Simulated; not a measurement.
# RbCl at -0.8 GPa: from Born charge to LO–TO splitting and polaron coupling

Level of theory: DFT LDA, scalar-relativistic, plane waves, PAW. Cutoff 420 eV, 6×6×6 k-points (Γ-centred), fixed occupations. No spin polarisation. Phonons by linear response, acoustic sum rule imposed.

The cell is fixed (symmetry leaves no force on the atoms) and stands under -0.8 GPa:
```cif
data_structure
_symmetry_space_group_name_H-M 'F-43m'
_symmetry_Int_Tables_number 216
_cell_length_a 7.2784
_cell_length_b 7.2784
_cell_length_c 7.2784
_cell_angle_alpha 90.000
_cell_angle_beta 90.000
_cell_angle_gamma 90.000
_cell_volume 385.57
loop_
_atom_site_label
_atom_site_type_symbol
_atom_site_symmetry_multiplicity
_atom_site_Wyckoff_symbol
_atom_site_fract_x
_atom_site_fract_y
_atom_site_fract_z
_atom_site_occupancy
Rb1 Rb 4 a 0.00000 0.00000 0.00000 1
Cl1 Cl 4 d 0.25000 0.25000 0.75000 1
```

The cell is the ideal cubic zincblende prototype; this isn't the usual structure of the compound.

Linear response gives ν_TO = 122.7 cm⁻¹, Born charges ±1.067 e (positive on Rb) and ε∞ = 1.980. The primitive cell holds 96.394 Å³, and the masses are 85.468 and 35.450 amu.

**Question.** Find ν_LO and the static dielectric constant.

**Answer.** The long-wave field adds a restoring force: ω_LO² − ω_TO² = Z*²e²/(ε_vac ε∞ μV). In these units ν_LO² − ν_TO² = 4.92064×10⁷ Z*²/(μ V ε∞) cm⁻², with μ = m₁m₂/(m₁ + m₂) = 25.057 amu: 11701 cm⁻². So ν_LO = √(122.7² + 11701) = 163.6 cm⁻¹, and the run gives 163.6. Lyddane–Sachs–Teller then gives ε0 = ε∞ (ν_LO/ν_TO)² = 3.52, against 3.52 in the run (it forms both from the same three quantities, so the match checks the arithmetic only). Between ν_TO and ν_LO the dielectric function is negative and an undamped crystal reflects fully: a reststrahlen band from 61.1 to 81.5 μm.

**Question.** What do the Clausius–Mossotti polarisability and the Szigeti charge come to?

**Answer.** With the Lorentz local field, α = (3V/4π)(ε∞ − 1)/(ε∞ + 2) = 5.67 Å³ for the pair, and e_S = 3Z*/(ε∞ + 2) = 0.80 e. The Born charge includes the electrons' response to the dipole's own local field, and e_S takes that enhancement out. The Lorentz field assumes point-like polarisable ions, a fair picture at this small ε∞.

**Question.** How strongly does a slow electron couple to the LO mode?

**Answer.** For one isotropic parabolic band, Fröhlich's constant is α_F = (1/ε∞ − 1/ε0) √(m* Ry/ħω_LO), with Ry = 13.606 eV, ħω_LO = 20.3 meV and m* in free-electron masses: α_F = 0.2208 × 25.90 × √m* = 5.72 √m*. The band mass isn't part of this run; for m* = 0.1, 0.3 and 1 it gives 1.81, 3.13, 5.72. In weak coupling the polaron lies α_F ħω_LO below the band edge (64 meV at m* = 0.3) with a mass m*(1 + α_F/6); past α_F of about 5 or 6 that expansion fails. A semilocal functional's ε∞ tends to be too large, which taken alone lowers α_F.

Cost: 1 run of about 0.79 core-minutes, on Arm Neoverse N1 (shared hosts).